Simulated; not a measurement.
# ThNF (PbFCl type): other levels of theory at one geometry, part 2 of 2

Aim: keep the cell of ThNF (PbFCl type) fixed and change the level of theory, to see how the gap and the pressure move. The start comes from a prototype table, not from a measured structure.

unnamed code; DFT at several levels, plane waves, PAW. Earlier steps stand in the parts before.

## Step 5: LDA

input.yaml

```yaml
crystal:
  lattice:
    - [4.0658981121, 0.0, 0.0]
    - [0.0, 4.0658981121, 0.0]
    - [0.0, 0.0, 6.0520563149]
  atoms:
    - { symbol: Th, position: [0.5, 0.0, 0.1912384556] }
    - { symbol: Th, position: [0.0, 0.5, 0.8087615444] }
    - { symbol: "N", position: [0.0, 0.0, 0.0] }
    - { symbol: "N", position: [0.5, 0.5, 0.0] }
    - { symbol: F, position: [0.5, 0.0, 0.5890121567] }
    - { symbol: F, position: [0.0, 0.5, 0.4109878433] }
basis:
  ecutwfc: 420
  ecutrho_ratio: 4
kpoints:
  mp_grid: { grid: [6, 6, 4] }
hamiltonian:
  xc: lda
scf:
  occupations: { method: gaussian, width: 0.05 }
output:
  forces: true
  stress: true
  eigenvalues: true
  populations: true
  hubbard: { sites: [{ species: Th, l: f }] }
```

The log of the run:

```text
Warning: RAYON_NUM_THREADS=4 ignored (pool sized by the plan → 4); use --threads N
Th: projections on atomic orbitals take those of the free atom [Xe 4f14 5d10] 5f0 6s2 6p6 6d2 7s2, of charge +0.00 (hamiltonian.pseudopotentials.projection_atoms); the dataset's partial waves leave at most 9.8e-5 of an orbital's norm unspanned inside its sphere
Engine: dft, x86_64-unknown-linux-gnu
Pseudopotentials: kind: paw
Pseudopotential: Th, paw, valence charge 12, recommended cutoff 420 eV (normal), Th.paw
Pseudopotential: N, paw, valence charge 5, recommended cutoff 420 eV (normal), N.paw
Pseudopotential: F, paw, valence charge 7, recommended cutoff 420 eV (normal), F.paw
Functional definition: SPW92
  exchange = slater_x
  correlation = pw_c
Crystal: 6 atoms, lattice volume = 100.050 Å³
Basis set: ecut = 420 eV, 1957 PW (Γ)
Bands: 30, of which v1, the nominal top of the filled ones, is band 24 counted from 1 (23 counted from 0)
Symmetry: 16 space group operations
Space group: P4/nmm (ITA 129), of the structure as read, at distance tolerance 4.6e-5 Å
k-points: 30 of 144
Non-local potential: Th, projectors of the file, l = 0: 3, l = 1: 2, l = 2: 2, l = 3: 3
Non-local potential: N, projectors of the file, l = 0: 2, l = 1: 2, l = 2: 1
Non-local potential: F, projectors of the file, l = 0: 2, l = 1: 2, l = 2: 1
PAW form: soft (Blöchl's): semilocal exchange-correlation on the pseudo side does not see the compensation charge
PAW frozen core: Th, regenerated for the run's functional, and the local potential with it (the file was generated under x = pbe(κ = 0.804, μ = 0.2195149727645171), c = pbe(β = 0.06672455060314922))
PAW frozen core: N, regenerated for the run's functional, and the local potential with it (the file was generated under x = pbe(κ = 0.804, μ = 0.2195149727645171), c = pbe(β = 0.06672455060314922))
PAW frozen core: F, regenerated for the run's functional, and the local potential with it (the file was generated under x = pbe(κ = 0.804, μ = 0.2195149727645171), c = pbe(β = 0.06672455060314922))
PAW one-centre angular grid: Th, 590 points (default); XC on 64 Gauss nodes
PAW one-centre angular grid: N, 110 points (default); XC on 64 Gauss nodes
PAW one-centre angular grid: F, 110 points (default); XC on 64 Gauss nodes
Initial density: superposition of atomic densities (neutral atoms: chi_scale 0, normalization atom), corrected by the library's trained network
Initial wavefunctions: pseudopotential atomic-orbital guess
Functional: x = slater, c = lda
SCF iter   1: F=—  HF=-28091.006372 eV  |F-HF|=—  |Δ(HF+E_count)|=         —  Δρ=1.65e-2  dr2=2.26e-1  ethr=1.77e-3  ⟨swp⟩=5.3  Hψ=3950  notcnv=0
preconditioner: auto → Resta (q_TF=auto, 2.414 Å⁻¹)  ε∞=4.8  [insulator: Δε(μ)=2.169 eV  Ē_g=12.615 eV  σ=0.050 eV  W_gap=1.00  n_scr=20 (ndim 8)  ℏωp=24.6 eV  f_vac=0.026  D(μ)=0.00/eV (n_scr^D=0)  ε∞_Penn≈4.8]
SCF iter   2: F=—  HF=-28090.956077 eV  |F-HF|=—  |Δ(HF+E_count)|=   5.03e-2  Δρ=5.75e-3  dr2=1.28e-2  ethr=4.70e-4  ⟨swp⟩=3.1  Hψ=2061  notcnv=0  defer=48
SCF iter   3: F=—  HF=-28090.953063 eV  |F-HF|=—  |Δ(HF+E_count)|=   3.01e-3  Δρ=2.10e-3  dr2=2.17e-3  ethr=2.66e-5  ⟨swp⟩=2.0  Hψ=1545  notcnv=0  defer=48
SCF iter   4: F=—  HF=-28090.952697 eV  |F-HF|=—  |Δ(HF+E_count)|=   3.66e-4  Δρ=2.68e-4  dr2=7.27e-5  ethr=4.51e-6  ⟨swp⟩=2.0  Hψ=1572  notcnv=0  defer=48
SCF iter   5: F=—  HF=-28090.952690 eV  |F-HF|=—  |Δ(HF+E_count)|=   7.34e-6  Δρ=1.48e-4  dr2=2.39e-5  ethr=1.51e-7  ⟨swp⟩=2.4  Hψ=1385  notcnv=0  defer=48
SCF iter   6: F=—  HF=-28090.952685 eV  |F-HF|=—  |Δ(HF+E_count)|=   4.26e-6  Δρ=3.81e-5  dr2=1.37e-6  ethr=4.97e-8  ⟨swp⟩=2.0  Hψ=1272  notcnv=0  defer=48
SCF iter   7: F=-28090.952686 eV  HF=-28090.952686 eV  |F-HF|=3.67e-10  |Δ(HF+E_count)|=   1.32e-7  Δρ=7.57e-6  dr2=9.79e-8  ethr=2.08e-10  ⟨swp⟩=10.7  Hψ=4890  notcnv=0
SCF 1 converged in 7 iterations: F = -28090.952686 eV  dr2 = 9.79e-8
SCF converged after 7 iterations
Free energy (F): -28090.952686 eV
Harris-Foulkes:  -28090.952686 eV  (|F-HF|=3.67e-10)
Internal energy: -28090.952686 eV  (E = F + TS)
E sigma→0 (E₀):  -28090.952686 eV
Fermi energy:    11.517684 eV
--- Per-component energies (eV) ---
  E_band       = -49.613432
  E_kinetic    = 1124.443906
  E_local      = -2285.897105  (includes V_loc(G=0)·N_el)
  E_nonlocal   = 568.904965
  E_hartree    = 763.877891
  E_xc         = -1049.158485
  E_vxc        = -713.738396  (∫ρ·V_xc dr)
  E_paw        = -23990.667610  (= ΣΔE_a)
  E_vpaw       = -271.093146  (= ΣTr[D̂ρ^β])
  E_aug_tail   = 0.004193  (compensation charges beyond the density's cutoff)
  E_ewald      = -3223.328791
  E_core_change = 0.868350  (= ΣΔE_core)
  E_smearing   = -0.000000  (= −TS)
  E_closure    = -0.000000  (closes the sum)
  Σ components = -28090.952686   (vs F -28090.952686, Δ=0.00e0)
--- Forces (eV/Å), atoms counted from 1 ---
  atom   1  Th     0.00000000     0.00000000    -0.08878849
  atom   2  Th     0.00000000     0.00000000     0.08878849
  atom   3  N      0.00000000     0.00000000     0.00000000
  atom   4  N      0.00000000     0.00000000     0.00000000
  atom   5  F      0.00000000     0.00000000    -0.16415968
  atom   6  F      0.00000000     0.00000000     0.16415968
  max |Σ_I F_I| component: 5.55e-17 eV/Å
--- Stress (GPa, compression-positive) ---
       -7.139715       0.000000       0.000000
        0.000000      -7.139715       0.000000
        0.000000       0.000000      -7.787672
  P = ⅓ Tr σ = -7.3557 GPa (-73.557 kbar)
--- Band table (eV; the first three rows and the last of 30) ---
  k-point 0: bands = ["-27.3589", "-27.2155", "-12.3642", "-12.0480", "-6.6110", "-5.5946", "-5.5946", "-4.9714", "-4.8955", "-4.8955", "-1.6162", "0.0344", "5.4973", "5.4973", "5.6407", "5.8097", "6.4135", "6.4135", "7.5021", "7.8377", "8.4693", "8.4693", "9.7478", "9.7478", "12.6470", "13.0134", "13.7397", "14.3315", "14.5250", "14.7374"]
  k-point 1: bands = ["-27.3555", "-27.2190", "-12.3653", "-12.0596", "-6.6175", "-5.5777", "-5.5777", "-4.9161", "-4.9161", "-4.8649", "-1.6154", "-0.0820", "5.2858", "5.5086", "5.5086", "5.9698", "6.4221", "6.4221", "7.6925", "7.8028", "8.4182", "8.4182", "9.8160", "9.8160", "12.8234", "13.2580", "13.7406", "14.1944", "14.2307", "14.6735"]
  k-point 2: bands = ["-27.3519", "-27.2226", "-12.3659", "-12.0718", "-6.6217", "-5.5596", "-5.5596", "-4.9378", "-4.9378", "-4.7575", "-1.6147", "-0.2001", "5.0482", "5.5210", "5.5210", "6.0458", "6.4259", "6.4259", "7.7682", "7.8381", "8.3783", "8.3783", "9.8739", "9.8739", "13.2714", "13.6778", "13.7240", "13.7416", "13.8372", "14.6998"]
  k-point 29: bands = ["-27.2436", "-27.2436", "-12.2011", "-12.2011", "-7.1619", "-7.1619", "-5.3415", "-5.3415", "-5.2856", "-5.2856", "1.0743", "1.0743", "5.0913", "5.0913", "5.1773", "5.1773", "6.5020", "6.5020", "8.7324", "8.7324", "9.4253", "9.4253", "10.0343", "10.0343", "13.8359", "13.8359", "13.9287", "13.9287", "14.5571", "14.5571"]
--- Löwdin populations: 6 sites ---
  site symbol       q [e]
     0     Th     11.0425
     1     Th     11.0425
     2      N      5.4486
     3      N      5.4486
     4      F      7.4512
     5      F      7.4512
  spilling = 0.002404 (of n_electrons = 48.000000)
--- Occupation matrices: 2 shells (Löwdin-built; ε = 2.00e-2, provisional) ---
  Th0 f_5F: site group C4v (4mm)
  Th0 f_5F -      Tr n = 0.3484  λ = 0.032 0.037 0.038 0.038 0.064 0.064 0.075  [4× z3 0.25 E(0.50) | 3× z(x2-y2) 0.33 E(0.67)]
  Th1 f_5F: site group C4v (4mm)
  Th1 f_5F -      Tr n = 0.3484  λ = 0.032 0.037 0.038 0.038 0.064 0.064 0.075  [4× z3 0.25 E(0.50) | 3× z(x2-y2) 0.33 E(0.67)]
  Tr n, λ and their labels are of the run-group-symmetrised matrices; stabiliser: 32 of 32 elements of G0×{1,Θ} (closed), max defect 2.1e-16 at τ = 4.2e-3
```

Run time: 2 s. Hardware: 4 threads of an x86-64 CPU, shared host; peak memory 0.51 GiB.

Result: volume 16.675 Å³/atom, pressure -7.36 GPa, mesh gap 2.26 eV.

## Step 6: HSE06

Edit input.yaml of step 5 so:

```diff
@@ -16,5 +16,5 @@
 kpoints:
-  mp_grid: { grid: [6, 6, 4] }
+  mp_grid: { grid: [4, 4, 4] }
 hamiltonian:
-  xc: lda
+  xc: hse06
 scf:
```

The log of the run:

```text
Warning: output.stress: scf.convergence.dr2_threshold = 1e-7 eV (the SCF's general default) is looser than the 6e-10 eV advised for a printed stress (1e-10 eV for each atom of the cell: 6). What an SCF threshold leaves in a stress goes as its square root, and in the free energy as the threshold itself, and one threshold admits the most on a small cell: of the crystals measured, under no hybrid functional and no lock of the moments, on runs that ended without the residual-converged pass, on stresses that held no estimate of that error, the worst erred by over 100 MPa in a component at 1e-7 eV an atom and by under 5 at 1e-10. Set scf.convergence.dr2_threshold to 6e-10 eV or tighter. The threshold is an SCF's pass mark: one that does not reach it within its budget of iterations ends unconverged, or closes short of it on a stop that the run arms, and scf.convergence.dr2_threshold's page says what that costs each kind of run
Warning: output.stress: scf.exx.energy_threshold = 1e-6 eV is looser than the 6e-8 eV advised for a stress under a hybrid functional (1e-8 eV for each atom of the cell: 6). Every SCF of the exchange loop can meet its threshold on dr2 while the loop round them stops early: no threshold on dr2 bounds what that leaves in the stress. Set scf.exx.energy_threshold to 6e-8 eV or tighter. The threshold is the loop's pass mark: a loop that does not reach it within its budget of cycles ends unconverged, and scf.exx.energy_threshold's page has the law
Warning: RAYON_NUM_THREADS=4 ignored (pool sized by the plan → 4); use --threads N
Th: projections on atomic orbitals take those of the free atom [Xe 4f14 5d10] 5f0 6s2 6p6 6d2 7s2, of charge +0.00 (hamiltonian.pseudopotentials.projection_atoms); the dataset's partial waves leave at most 9.8e-5 of an orbital's norm unspanned inside its sphere
[... 5 set-up lines as earlier in the session ...]
Functional definition: HSE06
  parameter a = 0.25
  parameter omega = 0.11/bohr
  exchange = pbe_x - a*pbe_x_sr(omega) + a*exact_x_sr(omega)
  correlation = pbe_c
Crystal: 6 atoms, lattice volume = 100.050 Å³
Basis set: ecut = 420 eV, 1957 PW (Γ), exchange–correlation on 60×60×90 points (8 copies of the dense FFT grid, shifted against one another)
Bands: 30, of which v1, the nominal top of the filled ones, is band 24 counted from 1 (23 counted from 0)
[... 2 set-up lines as earlier in the session ...]
k-points: 18 of 64
[... 12 set-up lines as earlier in the session ...]
Functional: x = pbe(κ = 0.804, μ = 0.2195149727645171), c = pbe(β = 0.06672455060314922), warm-up for x = pbe(κ = 0.804, μ = 0.2195149727645171) + 0.25 (exact − pbe) at short range (hse, ω = 0.20786987370883472 Å⁻¹), c = pbe(β = 0.06672455060314922); HSE06 as pw.x's `hse` composes it (authors' and Libxc's form: `xc: wpbeh`)
SCF iter   1: F=—  HF=-28862.838458 eV  |F-HF|=—  |Δ(HF+E_count)|=         —  Δρ=3.95e-3  dr2=7.09e-3  ethr=1.77e-3  ⟨swp⟩=5.5  Hψ=2632  notcnv=0
preconditioner: auto → none  [insulator: Δε(μ)=2.580 eV  Ē_g=12.894 eV  σ=0.050 eV  W_gap=1.00  n_scr=20 (ndim 8)  ℏωp=24.6 eV  f_vac=0.026  D(μ)=0.00/eV (n_scr^D=0)]
SCF iter   2: F=—  HF=-28862.849621 eV  |F-HF|=—  |Δ(HF+E_count)|=   1.12e-2  Δρ=2.60e-3  dr2=4.64e-3  ethr=1.48e-5  ⟨swp⟩=5.9  Hψ=2228  notcnv=0  defer=1
SCF iter   3: F=—  HF=-28862.849790 eV  |F-HF|=—  |Δ(HF+E_count)|=   1.69e-4  Δρ=1.33e-3  dr2=1.18e-3  ethr=9.67e-6  ⟨swp⟩=5.1  Hψ=1320  notcnv=0  defer=1
SCF iter   4: F=-28862.850183 eV  HF=-28862.850280 eV  |F-HF|=9.64e-5  |Δ(HF+E_count)|=   4.90e-4  Δρ=7.22e-4  dr2=3.57e-4  ethr=2.45e-6  ⟨swp⟩=3.1  Hψ=1145  notcnv=0  defer=1
SCF 1 stopped early in 4 iterations: F = -28862.850183 eV  dr2 = 3.57e-4
Initial density: handed on by an earlier stage of this run
Initial wavefunctions: those handed on with the density
Functional: x = pbe(κ = 0.804, μ = 0.2195149727645171) + 0.25 (exact − pbe) at short range (hse, ω = 0.20786987370883472 Å⁻¹), c = pbe(β = 0.06672455060314922); HSE06 as pw.x's `hse` composes it (authors' and Libxc's form: `xc: wpbeh`)
Exchange kernel: α = 0.2500, screened, ω = 0.2079 Å⁻¹, Wigner–Seitz truncation, v(0) = 1039.7174 eV·Å³, q-mesh 4×4×4, nearest image of the exchange supercell L = 16.26 Å, pair-density grid 24×24×30, without the augmentation charges, whose exchange is taken in its separable form by FFT convolution over the k-point mesh (sized by the pseudopotential files, 30×30×45 at the most), smooth part of the exact exchange by density-matrix convolution
Frozen-core exchange: fock
SCF iter   1: F=—  HF=-28867.267338 eV  |F-HF|=—  |Δ(HF+E_count)|=         —  Δρ=1.17e-2  dr2=2.32e-1  ethr=7.45e-6  ⟨swp⟩=13.1  Hψ=3738  notcnv=0
preconditioner: auto → none  [insulator: Δε(μ)=3.777 eV  Ē_g=14.168 eV  σ=0.050 eV  W_gap=1.00  n_scr=20 (ndim 8)  ℏωp=23.5 eV  f_vac=0.028  D(μ)=0.00/eV (n_scr^D=0)]
SCF iter   2: F=—  HF=-28867.202841 eV  |F-HF|=—  |Δ(HF+E_count)|=   6.45e-2  Δρ=9.02e-3  dr2=7.21e-2  ethr=7.45e-6  ⟨swp⟩=8.6  Hψ=2854  notcnv=0  defer=8
SCF iter   3: F=—  HF=-28867.188380 eV  |F-HF|=—  |Δ(HF+E_count)|=   1.45e-2  Δρ=2.39e-3  dr2=6.54e-3  ethr=7.45e-6  ⟨swp⟩=6.0  Hψ=2060  notcnv=0
SCF iter   4: F=—  HF=-28867.219922 eV  |F-HF|=—  |Δ(HF+E_count)|=   3.15e-2  Δρ=2.05e-3  dr2=4.93e-3  ethr=7.45e-6  ⟨swp⟩=6.1  Hψ=2076  notcnv=0  defer=6
iter 5 solved again at ethr=5.51e-7 eV; its pass at ethr=7.45e-6 eV (dr2=2.65e-4 eV) is discarded
SCF iter   5: F=—  HF=-28867.218415 eV  |F-HF|=—  |Δ(HF+E_count)|=   1.51e-3  Δρ=4.95e-4  dr2=2.42e-4  ethr=5.51e-7  ⟨swp⟩=3.9  Hψ=2573  notcnv=0
eigensolver tolerance schedule: the retry pair's looser diagonalisation over-reported the residual by 0.35 of it (diagonalisation noise at 0.39 of the residual, at the tolerance the schedule requests for it); recorded, not acted on — ethr = c·dr2/N_el stays at c = 1.0e-1
SCF iter   6: F=—  HF=-28867.218389 eV  |F-HF|=—  |Δ(HF+E_count)|=   2.62e-5  Δρ=2.37e-4  dr2=7.65e-5  ethr=4.08e-7  ⟨swp⟩=4.3  Hψ=1281  notcnv=0
SCF iter   7: F=—  HF=-28867.218892 eV  |F-HF|=—  |Δ(HF+E_count)|=   5.03e-4  Δρ=2.07e-4  dr2=3.53e-5  ethr=8.60e-8  ⟨swp⟩=7.2  Hψ=2275  notcnv=0  defer=18
SCF iter   8: F=-28867.218883 eV  HF=-28867.218883 eV  |F-HF|=5.24e-7  |Δ(HF+E_count)|=   9.36e-6  Δρ=2.81e-5  dr2=8.56e-7  ethr=7.26e-8  ⟨swp⟩=4.2  Hψ=1221  notcnv=0  defer=11
SCF 2 stopped early in 8 iterations: F = -28867.218883 eV  dr2 = 8.56e-7
  Residual-converged pass: ⟨swp⟩=4.8  Hψ=1865  notcnv=0  max |occ|·‖R‖ = 6.7e-6 eV (tolerance 6.7e-6 eV)  dr2=6.61e-7  dr2_onsite=1.03e-7  max |Δocc| = 0.0e0
hybrid outer 1: dexx = +3.649e-2 eV, tail = 4.80e-5 eV
Exchange kernel: α = 0.2500, screened, ω = 0.2079 Å⁻¹, Wigner–Seitz truncation, v(0) = 1039.7174 eV·Å³, q-mesh 4×4×4, nearest image of the exchange supercell L = 16.26 Å, pair-density grid 24×24×30, without the augmentation charges, whose exchange is taken in its separable form by FFT convolution over the k-point mesh (sized by the pseudopotential files, 30×30×45 at the most), smooth part of the exact exchange by density-matrix convolution
Frozen-core exchange: fock
SCF iter   1: F=—  HF=-28867.218796 eV  |F-HF|=—  |Δ(HF+E_count)|=         —  Δρ=5.05e-5  dr2=1.54e-6  ethr=5.00e-7  ⟨swp⟩=11.8  Hψ=1970  notcnv=0
preconditioner: auto → none  [insulator: Δε(μ)=3.686 eV  Ē_g=13.904 eV  σ=0.050 eV  W_gap=1.00  n_scr=20 (ndim 8)  ℏωp=23.5 eV  f_vac=0.033  D(μ)=0.00/eV (n_scr^D=0)]
SCF iter   2: F=—  HF=-28867.218796 eV  |F-HF|=—  |Δ(HF+E_count)|=   5.67e-7  Δρ=2.28e-5  dr2=3.30e-7  ethr=2.70e-9  ⟨swp⟩=5.0  Hψ=1647  notcnv=0
SCF iter   3: F=—  HF=-28867.218797 eV  |F-HF|=—  |Δ(HF+E_count)|=   1.07e-6  Δρ=1.11e-5  dr2=7.11e-8  ethr=4.75e-10  ⟨swp⟩=7.0  Hψ=2058  notcnv=0  defer=51
SCF iter   4: F=—  HF=-28867.218797 eV  |F-HF|=—  |Δ(HF+E_count)|=   2.42e-8  Δρ=1.70e-6  dr2=3.48e-9  ethr=1.40e-10  ⟨swp⟩=5.4  Hψ=1529  notcnv=0  defer=19
SCF iter   5: F=-28867.218797 eV  HF=-28867.218797 eV  |F-HF|=5.68e-10  |Δ(HF+E_count)|=   2.16e-8  Δρ=1.19e-6  dr2=9.48e-10  ethr=4.63e-12  ⟨swp⟩=6.6  Hψ=2386  notcnv=0  defer=81
SCF 3 converged in 5 iterations: F = -28867.218797 eV  dr2 = 9.48e-10
  Residual-converged pass: ⟨swp⟩=3.0  Hψ=1314  notcnv=0  max |occ|·‖R‖ = 6.7e-7 eV (tolerance 7.7e-7 eV)  dr2=9.56e-10  dr2_onsite=1.05e-10  max |Δocc| = 0.0e0
hybrid outer 2: dexx = +1.483e-6 eV, tail = 1.72e-8 eV, Δε = 3.48e-3 eV (about 6.82e-5 eV left of the loop's levels), ΔF = 5.75e-3 eV/Å (tail 5.05e-4)
hybrid SCF converged: 2 outer / 13 inner (+4 warm-up), last move |dexx| = 1.48e-6 eV, tail = 1.72e-8 eV
Stability not checked: this state was not tested for a lower state beside it, because the functional holds exact exchange (a hybrid, or Hartree-Fock), whose exchange loop this test does not read (fock_operator; see scf.lower_state_search)
Free energy (F): -28867.218797 eV
Frozen-core exchange: fock
Harris-Foulkes:  -28867.218798 eV  (|F-HF|=5.68e-10)
Internal energy: -28867.218797 eV  (E = F + TS)
E sigma→0 (E₀):  -28867.218797 eV
Fermi energy:    11.961474 eV
--- Per-component energies (eV) ---
  E_band       = -115.089507
  E_kinetic    = 1134.051508
  E_local      = -2279.280216  (includes V_loc(G=0)·N_el)
  E_nonlocal   = 544.911898
  E_hartree    = 773.635789
  E_xc         = -843.427368
  E_vxc        = -573.163990  (∫ρ·V_xc dr)
  E_exx        = -126.474319  (= α·E_x^exact, valence–valence)
  E_paw        = -24846.706661  (= ΣΔE_a)
  E_vpaw       = -235.937343  (= ΣTr[D̂ρ^β])
  E_aug_tail   = 0.004275  (compensation charges beyond the density's cutoff)
  E_ewald      = -3223.328791
  E_core_change = -0.604913  (= ΣΔE_core)
  E_smearing   = -0.000000  (= −TS)
  E_closure    = 0.000001  (closes the sum)
  Σ components = -28867.218797   (vs F -28867.218797, Δ=7.28e-12)
--- Forces (eV/Å), atoms counted from 1 ---
  atom   1  Th     0.00000000     0.00000000    -0.38231530
  atom   2  Th     0.00000000     0.00000000     0.38231530
  atom   3  N      0.00000000     0.00000000     0.00000000
  atom   4  N      0.00000000     0.00000000     0.00000000
  atom   5  F      0.00000000     0.00000000    -0.12454550
  atom   6  F      0.00000000     0.00000000     0.12454550
  max |Σ_I F_I| component: 5.55e-17 eV/Å
--- Stress (GPa, compression-positive) ---
       -2.179706       0.000000       0.000000
        0.000000      -2.179706       0.000000
        0.000000       0.000000      -3.030438
  P = ⅓ Tr σ = -2.4633 GPa (-24.633 kbar)
--- Band table (eV; the first three rows and the last of 18) ---
  k-point 0: bands = ["-29.8304", "-29.6642", "-15.4794", "-15.1919", "-8.3812", "-7.0515", "-7.0515", "-6.3462", "-6.2651", "-6.2651", "-3.5574", "-1.4744", "4.3516", "4.3516", "4.5042", "4.7299", "5.2715", "5.2715", "6.9217", "7.2709", "7.9196", "7.9196", "9.4670", "9.4670", "13.8042", "14.2019", "14.9290", "15.9015", "16.1776", "16.3938"]
  k-point 1: bands = ["-29.8262", "-29.6684", "-15.4805", "-15.2008", "-8.3787", "-7.0329", "-7.0329", "-6.2881", "-6.2881", "-6.2452", "-3.5567", "-1.5988", "4.2007", "4.3614", "4.3614", "4.8495", "5.2776", "5.2776", "7.1141", "7.2414", "7.8750", "7.8750", "9.5364", "9.5364", "14.0154", "14.4965", "14.9307", "15.7078", "15.7716", "16.2987"]
  k-point 2: bands = ["-29.8218", "-29.6729", "-15.4814", "-15.2101", "-8.3749", "-7.0131", "-7.0131", "-6.3122", "-6.3122", "-6.1416", "-3.5562", "-1.7252", "3.9727", "4.3724", "4.3724", "4.9206", "5.2803", "5.2803", "7.2122", "7.2725", "7.8386", "7.8386", "9.5985", "9.5985", "14.5588", "14.9324", "15.0297", "15.1495", "15.1558", "16.2951"]
  k-point 17: bands = ["-29.6955", "-29.6955", "-15.3307", "-15.3307", "-8.9673", "-8.9673", "-6.7617", "-6.7617", "-6.7353", "-6.7353", "-0.3956", "-0.3956", "3.9991", "3.9991", "4.0533", "4.0533", "5.3579", "5.3579", "8.2180", "8.2180", "9.0752", "9.0752", "9.7561", "9.7561", "15.0887", "15.0887", "15.2379", "15.2379", "16.1562", "16.1562"]
--- Löwdin populations: 6 sites ---
  site symbol       q [e]
     0     Th     10.8507
     1     Th     10.8507
     2      N      5.5618
     3      N      5.5618
     4      F      7.5198
     5      F      7.5198
  spilling = 0.002820 (of n_electrons = 48.000000)
--- Occupation matrices: 2 shells (Löwdin-built; ε = 2.00e-2, provisional) ---
  Th0 f_5F: site group C4v (4mm)
  Th0 f_5F -      Tr n = 0.2977  λ = 0.027 0.031 0.031 0.033 0.055 0.055 0.066  [4× z3 0.25 E(0.50) | 3× z(x2-y2) 0.33 E(0.67)]
  Th1 f_5F: site group C4v (4mm)
  Th1 f_5F -      Tr n = 0.2977  λ = 0.027 0.031 0.031 0.033 0.055 0.055 0.066  [4× z3 0.25 E(0.50) | 3× z(x2-y2) 0.33 E(0.67)]
  Tr n, λ and their labels are of the run-group-symmetrised matrices; stabiliser: 32 of 32 elements of G0×{1,Θ} (closed), max defect 1.7e-16 at τ = 4.2e-3
```

It took 44 s on 4 threads of an x86-64 CPU, shared host; peak memory 2.1 GiB.

In short: volume 16.675 Å³/atom, pressure -2.46 GPa, gap on the mesh 3.69 eV.

## Step 7: The ladder

The summary covers parts 1 to 2.

| level | mesh | gap on the mesh (eV) | gap less HSE06's (eV) | pressure (GPa) | time |
| --- | --- | --- | --- | --- | --- |
| PBE | 6×6×4 | 2.52 | -1.17 | 0.0 | 20 s* |
| LDA | 6×6×4 | 2.26 | -1.43 | -7.4 | 2 s |
| PBEsol | 6×6×4 | 2.39 | -1.30 | -4.3 | 2.7 s |
| PBE+SOC | 6×6×4 | 2.49 | -1.19 | -0.3 | 15 s* |
| r²SCAN | 6×6×4 | 2.88 | -0.81 | -1.4 | 5.2 s |
| HSE06 | 4×4×4 | 3.69 | 0 | -2.5 | 44 s |

Times are on 4 threads of an x86-64 CPU, shared host. * Includes bands or densities of states.

The pressure runs from -7.4 GPa (LDA) to 0.0 GPa (PBE); a negative pressure means that level wants a smaller cell, a positive one a larger cell. The gap is widest with HSE06 (3.69 eV) and narrowest with LDA (2.26 eV). Spin–orbit coupling alone moves the gap by -0.03 eV. Taking HSE06 as the top rung, r²SCAN comes nearest in gap (-0.81 eV) at 18 s of CPU time against 2.3 min; the meshes differ, and the hybrid has no spin–orbit coupling. Total energies of different levels have different zeros and can't be compared.
